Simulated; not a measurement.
# WC: properties of a relaxed candidate

Aim: for this structure of WC, see whether it has a gap, which orbitals make up the states near it and how charge is shared.

Method: DFT PBE, scalar-relativistic, plane waves, PAW.

1 further run of the same task is left out (it didn't finish).

**1. The structure to begin with**

The structure is hexagonal, space group P6_3/mmc (No. 194). Conventional cell: a = 2.975 Å, b = 2.975 Å, c = 11.032 Å, α = 90.00°, β = 90.00°, γ = 120.00°. W (site symmetry 3m) is surrounded by 6 C at 2.18 to 2.22 Å. C (site symmetry -3m) is surrounded by 6 W at 2.18 Å. C (site symmetry -6m2) is surrounded by 6 W at 2.22 Å.

As a file:

```cif
data_structure
_symmetry_space_group_name_H-M 'P6_3/mmc'
_symmetry_Int_Tables_number 194
_cell_length_a 2.9754
_cell_length_b 2.9754
_cell_length_c 11.0316
_cell_angle_alpha 90.000
_cell_angle_beta 90.000
_cell_angle_gamma 120.000
_cell_volume 84.58
loop_
_atom_site_label
_atom_site_type_symbol
_atom_site_symmetry_multiplicity
_atom_site_Wyckoff_symbol
_atom_site_fract_x
_atom_site_fract_y
_atom_site_fract_z
_atom_site_occupancy
W1 W 4 f 0.66667 0.33333 0.87785 1
C1 C 2 a 0.00000 0.00000 0.00000 1
C2 C 2 d 0.66667 0.33333 0.25000 1
```

It is the end of an earlier relaxation with the same method, from a generated guess; it is a trial structure. At a tolerance of 0.05 Å it has space group P6_3/mmc (No. 194); it has 10.57 Å³/atom, an uncorrected energy of +0.18 eV/atom over the elements.

**2. Electronic structure at the relaxed geometry**

The input, input.yaml:

```yaml
crystal:
  lattice:
    - [2.9754196809, 0.0, 0.0]
    - [-1.4877098404, 2.5767890306, 0.0]
    - [0.0, 0.0, 11.0315750592]
  atoms:
    - { symbol: W, position: [0.6666666667, 0.3333333333, 0.8778465779] }
    - { symbol: W, position: [0.3333333333, 0.6666666667, 0.1221534221] }
    - { symbol: W, position: [0.3333333333, 0.6666666667, 0.3778465779] }
    - { symbol: W, position: [0.6666666667, 0.3333333333, 0.6221534221] }
    - { symbol: C, position: [0.0, 0.0, 0.0] }
    - { symbol: C, position: [0.0, 0.0, 0.5] }
    - { symbol: C, position: [0.6666666667, 0.3333333333, 0.25] }
    - { symbol: C, position: [0.3333333333, 0.6666666667, 0.75] }
basis:
  ecutwfc: 420
kpoints:
  mp_grid: { grid: [12, 12, 4] }
  band_path:
    path:
      - [[0.0, 0.0, 0.0], [0.5, 0.0, 0.0], [0.33333333, 0.33333333, 0.0], [0.0, 0.0, 0.0], [0.0, 0.0, 0.5], [0.5, 0.0, 0.5], [0.33333333, 0.33333333, 0.5], [0.0, 0.0, 0.5]]
      - [[0.5, 0.0, 0.5], [0.5, 0.0, 0.0]]
      - [[0.33333333, 0.33333333, 0.5], [0.33333333, 0.33333333, 0.0]]
    npoints: 14
hamiltonian:
  xc: pbe
scf:
  occupations: { method: gaussian, width: 0.1 }
  n_extra_bands: 20
output:
  forces: true
  stress: true
  eigenvalues: true
  populations: true
  dos: { projected: true, de: 0.02, nscf_kmesh: { grid: [15, 15, 5] } }
  bader: true
  write_density: true
  write_potential: true
  elf: true
  volumetric_format: npy
```

Command:

```console
$ dft run input.yaml --threads 1 --pin off --max-ram 2560MiB --backend cpu --events-out ev --progress --plain --runs-dir out
```

What it wrote:

```text
Warning: RAYON_NUM_THREADS=1 ignored (pool sized by the plan → 1); use --threads N
scf.n_extra_bands = 20 over 36 filled bands (N_el = 72.0): the run solves 56 bands
Engine: dft, x86_64-unknown-linux-gnu
Pseudopotentials: kind: paw
Pseudopotential: W, paw, valence charge 14, recommended cutoff 420 eV (normal), W.paw
Pseudopotential: C, paw, valence charge 4, recommended cutoff 420 eV (normal), C.paw
Functional definition: PBE
  parameter kappa = 0.804
  parameter beta = 0.06672455060314922
  exchange = pbe_x(kappa = kappa, mu = beta*pi^2/3)
  correlation = pbe_c(beta = beta)
Crystal: 8 atoms, lattice volume = 84.579 Å³
Basis set: ecut = 420 eV, 1609 PW (Γ), exchange–correlation on 40×40×150 points (8 copies of the dense FFT grid, shifted against one another)
Bands: 56, of which v1, the nominal top of the filled ones, is band 36 counted from 1 (35 counted from 0)
Symmetry: 24 space group operations
Space group: P63/mmc (ITA 194), of the structure as read, at distance tolerance 4.4e-5 Å
k-points: 57 of 576
Non-local potential: W, projectors of the file, l = 0: 3, l = 1: 2, l = 2: 2, l = 3: 1
Non-local potential: C, projectors of the file, l = 0: 2, l = 1: 2, l = 2: 1
PAW form: soft (Blöchl's): semilocal exchange-correlation on the pseudo side does not see the compensation charge
PAW one-centre angular grid: W, 590 points (default); XC on 64 Gauss nodes
PAW one-centre angular grid: C, 110 points (default); XC on 64 Gauss nodes
Initial density: superposition of atomic densities (neutral atoms: chi_scale 0, normalization atom), corrected by the library's trained network
Initial wavefunctions: pseudopotential atomic-orbital guess
Functional: x = pbe(κ = 0.804, μ = 0.2195149727645171), c = pbe(β = 0.06672455060314922)
SCF iter   1: F=—  HF=-42541.641851 eV  |F-HF|=—  |Δ(HF+E_count)|=         —  Δρ=6.80e-3  dr2=3.47e-2  ethr=1.77e-3  ⟨swp⟩=5.4  Hψ=12942  notcnv=0  defer=130
preconditioner: auto → Kerker (q_TF=auto, 2.656 Å⁻¹)  [metal: Δε(μ)=0.004 eV  Ē_g=11.033 eV  σ=0.100 eV  W_gap=0.02  n_scr=26 (ndim 8)  ℏωp=25.5 eV  f_vac=0.000  D(μ)=3.72/eV (n_scr^D=38)]
SCF iter   2: F=—  HF=-42541.639284 eV  |F-HF|=—  |Δ(HF+E_count)|=   2.57e-3  Δρ=3.91e-3  dr2=1.22e-2  ethr=4.82e-5  ⟨swp⟩=1.0  Hψ=3705  notcnv=0  defer=182
SCF iter   3: F=—  HF=-42541.638021 eV  |F-HF|=—  |Δ(HF+E_count)|=   1.26e-3  Δρ=4.04e-4  dr2=1.16e-4  ethr=1.69e-5  ⟨swp⟩=2.0  Hψ=3607  notcnv=0  defer=182
SCF iter   4: F=—  HF=-42541.638014 eV  |F-HF|=—  |Δ(HF+E_count)|=   6.39e-6  Δρ=1.05e-4  dr2=9.35e-6  ethr=1.62e-7  ⟨swp⟩=2.6  Hψ=3606  notcnv=0  defer=182
SCF iter   5: F=—  HF=-42541.638019 eV  |F-HF|=—  |Δ(HF+E_count)|=   4.49e-6  Δρ=2.43e-5  dr2=6.09e-7  ethr=1.30e-8  ⟨swp⟩=2.5  Hψ=3545  notcnv=0  defer=182
SCF iter   6: F=-42541.638019 eV  HF=-42541.638019 eV  |F-HF|=3.42e-8  |Δ(HF+E_count)|=   2.35e-8  Δρ=4.04e-6  dr2=4.59e-8  ethr=1.39e-10  ⟨swp⟩=14.0  Hψ=20914  notcnv=0
SCF 1 converged in 6 iterations: F = -42541.638019 eV  dr2 = 4.59e-8
NSCF: frozen V_eff on 129 k-points
NSCF: frozen V_eff on 81 k-points
SCF converged after 6 iterations
Free energy (F): -42541.638019 eV
Harris-Foulkes:  -42541.638019 eV  (|F-HF|=3.42e-8)
Internal energy: -42541.619013 eV  (E = F + TS)
E sigma→0 (E₀):  -42541.628516 eV
Entropy (-TS):   -0.019006 eV (-2.376 meV/atom)
Fermi energy:    21.064311 eV
--- Per-component energies (eV) ---
  E_band       = -254.994840
  E_kinetic    = 2164.535283
  E_local      = -2694.386811  (includes V_loc(G=0)·N_el)
  E_nonlocal   = 104.725711
  E_hartree    = 946.922802
  E_xc         = -1263.934938
  E_vxc        = -1198.831835  (∫ρ·V_xc dr)
  E_paw        = -34645.112230  (= ΣΔE_a)
  E_vpaw       = -524.885802  (= ΣTr[D̂ρ^β])
  E_aug_tail   = -0.000210  (compensation charges beyond the density's cutoff)
  E_ewald      = -7154.368619
  E_smearing   = -0.019006  (= −TS)
  E_closure    = 0.000000  (closes the sum)
  Σ components = -42541.638019   (vs F -42541.638019, Δ=0.00e0)
--- Forces (eV/Å), atoms counted from 1 ---
  atom   1  W     -0.00000000     0.00000000     0.00348153
  atom   2  W      0.00000000    -0.00000000    -0.00348153
  atom   3  W      0.00000000    -0.00000000     0.00348153
  atom   4  W     -0.00000000     0.00000000    -0.00348153
  atom   5  C     -0.00000000     0.00000000     0.00000000
  atom   6  C     -0.00000000     0.00000000     0.00000000
  atom   7  C      0.00000000    -0.00000000     0.00000000
  atom   8  C     -0.00000000     0.00000000     0.00000000
  max |Σ_I F_I| component: 2.43e-17 eV/Å
--- Stress (GPa, compression-positive) ---
        0.005144       0.000000       0.000000
        0.000000       0.005144       0.000000
        0.000000       0.000000      -0.042052
  P = ⅓ Tr σ = -0.0106 GPa (-0.106 kbar)
--- Band table (eV; the first three rows and the last of 57) ---
  k-point 0: bands = ["-53.6668", "-53.6542", "-53.6454", "-53.6328", "-18.3068", "-18.0646", "-17.9387", "-17.6825", "-17.6774", "-17.6774", "-17.6595", "-17.6595", "-17.6423", "-17.6423", "-17.6243", "-17.6243", "5.8774", "7.0626", "7.5784", "9.9123", "11.7506", "14.3091", "15.2472", "15.9224", "15.9224", "16.8325", "16.8325", "16.9858", "17.4296", "17.4296", "19.5057", "19.5057", "19.8206", "19.9468", "19.9468", "21.0366", "21.0561", "21.0561", "21.1377", "21.1377", "21.7790", "21.8437", "21.8437", "22.1649", "22.1649", "23.9056", "25.5820", "25.5820", "26.4615", "26.4615", "27.5033", "28.4497", "28.9713", "28.9713", "29.3867", "29.8200"]
  k-point 1: bands = ["-53.6656", "-53.6575", "-53.6421", "-53.6340", "-18.2850", "-18.1334", "-17.8679", "-17.7063", "-17.6756", "-17.6756", "-17.6638", "-17.6638", "-17.6380", "-17.6380", "-17.6261", "-17.6261", "5.9724", "6.6781", "8.0686", "9.5268", "12.1606", "13.7850", "15.7028", "15.9954", "15.9954", "16.5484", "16.5484", "16.8041", "17.8336", "17.8336", "19.1756", "19.1756", "19.9424", "20.0247", "20.0247", "20.6632", "20.6632", "20.6990", "21.3478", "21.3478", "22.0450", "22.0450", "22.2252", "22.5009", "22.5009", "23.6126", "24.7442", "24.7442", "27.2149", "27.2149", "27.7791", "28.6499", "28.7420", "28.7420", "29.0538", "29.6376"]
  k-point 2: bands = ["-53.6622", "-53.6622", "-53.6374", "-53.6374", "-18.2232", "-18.2232", "-17.7731", "-17.7731", "-17.6706", "-17.6706", "-17.6706", "-17.6706", "-17.6312", "-17.6312", "-17.6312", "-17.6312", "6.2490", "6.2490", "8.8042", "8.8042", "12.9531", "12.9531", "16.2106", "16.2106", "16.2106", "16.2106", "16.3308", "16.3308", "18.5085", "18.5085", "18.5085", "18.5085", "20.2605", "20.2605", "20.2608", "20.2608", "20.2608", "20.2608", "21.7316", "21.7316", "21.7316", "21.7316", "22.9515", "22.9515", "23.5853", "23.5853", "23.5853", "23.5853", "28.1113", "28.1113", "28.1113", "28.1113", "28.3957", "28.3957", "29.1486", "29.1486"]
  k-point 56: bands = ["-53.6119", "-53.6119", "-53.5911", "-53.5911", "-18.1448", "-18.1448", "-18.1334", "-18.1334", "-18.1209", "-18.1209", "-18.0612", "-18.0612", "-17.9950", "-17.9950", "-17.6865", "-17.6865", "9.1835", "9.1835", "9.7394", "9.7394", "13.8157", "13.8157", "14.5514", "14.5514", "14.5815", "14.5815", "15.5799", "15.5799", "15.7535", "15.7535", "16.9165", "16.9165", "20.1590", "20.1590", "21.4747", "21.4747", "22.2336", "22.2336", "23.3788", "23.3788", "23.3848", "23.3848", "23.4994", "23.4994", "26.0593", "26.0593", "26.8184", "26.8184", "28.0571", "28.0571", "29.1600", "29.1600", "31.2835", "31.2835", "33.3312", "33.3312"]
--- Löwdin populations: 8 sites ---
  site symbol       q [e]
     0      W     13.1772
     1      W     13.1772
     2      W     13.1772
     3      W     13.1772
     4      C      4.7742
     5      C      4.7742
     6      C      4.7344
     7      C      4.7344
  spilling = 0.003804 (of n_electrons = 72.000000)
--- Bader charges: 8 sites ---
  site symbol  charge [e]  shift [e]
     0      W      1.5414     0.0034
     1      W      1.5413     0.0034
     2      W      1.5413     0.0034
     3      W      1.5413     0.0034
     4      C     -1.6081     0.0036
     5      C     -1.6080     0.0036
     6      C     -1.4745     0.0033
     7      C     -1.4746     0.0033
  estimated error of the sums over rays = 5.6e-4 e
```

Wall time 5.3 min (1 thread of Intel Xeon at 2.50GHz (Skylake/Cascade Lake), shared host); peak memory 0.61 GiB.

Per atom:

| atom | Löwdin electrons | Bader charge (e) | Bader volume (Å³) |
| --- | --- | --- | --- |
| W1 | 13.18 | +1.54 | 11.4 |
| W2 | 13.18 | +1.54 | 11.4 |
| W3 | 13.18 | +1.54 | 11.4 |
| W4 | 13.18 | +1.54 | 11.4 |
| C5 | 4.77 | -1.61 | 9.6 |
| C6 | 4.77 | -1.61 | 9.6 |
| C7 | 4.73 | -1.47 | 9.8 |
| C8 | 4.73 | -1.47 | 9.8 |

The Löwdin counts miss 0.27 of the 72 electrons, which the atomic orbitals do not span, so they are no charges.

From bands.tsv, the levels nearest the Fermi level at the path's corners, in eV from the Fermi level:

```
point  band 33  band 34  band 35  band 36  band 37  band 38  band 39  band 40
    Γ    -1.24    -1.12    -1.12    -0.03    -0.01    -0.01     0.07     0.07
    M    -2.79    -1.58    -1.31     0.02     1.45     2.64     2.87     2.95
    K    -1.30    -0.22     0.51     0.51     1.19     1.29     1.29     1.95
    Γ    -1.24    -1.12    -1.12    -0.03    -0.01    -0.01     0.07     0.07
    A    -0.80    -0.80    -0.80    -0.80    -0.80    -0.80     0.67     0.67
    L    -2.47    -2.47    -0.78    -0.78     2.69     2.69     2.94     2.94
    H    -0.91    -0.91     0.41     0.41     1.17     1.17     2.31     2.31
    A    -0.80    -0.80    -0.80    -0.80    -0.80    -0.80     0.67     0.67
    L    -2.47    -2.47    -0.78    -0.78     2.69     2.69     2.94     2.94
    M    -2.79    -1.58    -1.31     0.02     1.45     2.64     2.87     2.95
    H    -0.91    -0.91     0.41     0.41     1.17     1.17     2.31     2.31
    K    -1.30    -0.22     0.51     0.51     1.19     1.29     1.29     1.95
```

Counts of states by energy window (eV from the Fermi level), total and by projection:

| from | to | total | W 5d | C 2p |
| --- | --- | --- | --- | --- |
| -8 | -7 | 2.83 | 1.10 | 1.31 |
| -7 | -6 | 4.05 | 1.72 | 1.95 |
| -6 | -5 | 6.25 | 3.11 | 2.83 |
| -5 | -4 | 6.07 | 3.06 | 2.76 |
| -4 | -3 | 3.57 | 1.73 | 1.65 |
| -3 | -2 | 2.12 | 1.30 | 0.74 |
| -2 | -1 | 2.55 | 1.69 | 0.74 |
| -1 | 0 | 3.72 | 2.87 | 0.70 |
| 0 | 1 | 2.89 | 2.15 | 0.60 |
| 1 | 2 | 5.01 | 3.81 | 0.91 |
| 2 | 3 | 5.06 | 3.71 | 1.04 |
| 3 | 4 | 5.64 | 4.20 | 1.07 |
| 4 | 5 | 2.55 | 1.38 | 0.70 |
| 5 | 6 | 2.37 | 1.10 | 0.60 |

A further 41 or so states lie below the table's range.

Density in a lattice plane of the grid's cell (edges 2.98 and 11.03 Å, at 0.333 of the third edge), which holds W and C.

Ten even steps from ' ' (0.17 e/Å³) to '@' (4.98 e/Å³):
```
      ..--..
      %%@@%%
      ##@@##
      ..::..
            
      ..::..
      ##@@##
      %%@@%%
      ..--..
            
            
  ..        
  ..        
      ..::..
      ::--::
      ..::..
  ..        
  ..        
            
            
```
Columns run along the first of these edges and rows up along the second, over one cell in 6 and 20 even steps from the bottom left corner. Atoms in the plane (fractional): W at (0.67, 0.88), W at (0.67, 0.62), C at (0.67, 0.25).

ELF in the same plane.

Ten even steps from ' ' (0.01) to '@' (0.74):
```
==##====##==
::==::@@--@@
::==::@@==@@
==##==--++--
%%%%%%++==++
==##==--++--
::==::@@==@@
::==::@@--@@
==##====##==
%%@@%%--..--
======::..::
::==::::--::
::==::==##==
==::==@@@@@@
%%--%%%%  %%
==::==@@@@@@
::==::==##==
::==::::--::
======::..::
%%@@%%--..--
```
Columns run along the first of these edges and rows up along the second, over one cell in 6 and 20 even steps from the bottom left corner. Atoms in the plane (fractional): W at (0.67, 0.88), W at (0.67, 0.62), C at (0.67, 0.25).

Both are smooth fields of the valence electrons: close to the nuclei they are not physical.

Outside the cores ELF peaks at 0.80 beside C, off the lines to its neighbours, 0.7 Å from C; 0.77 in the shell around C, 0.7 Å from C.

**3. What came out**

| quantity | value |
| --- | --- |
| gap | none (metal) |
| states at the Fermi level | 3.56 per eV per cell |
| Bader charges | W +1.54, C -1.61 to -1.47 e |

In words: There is no gap at this level. Of the projected weight within 0.25 eV of the Fermi level, the largest part is W 5d (79 %). Bader charges reach 1.6 e, so charge transfer in this metal is strong. Spin-orbit coupling is left out, which matters for the bands of W.
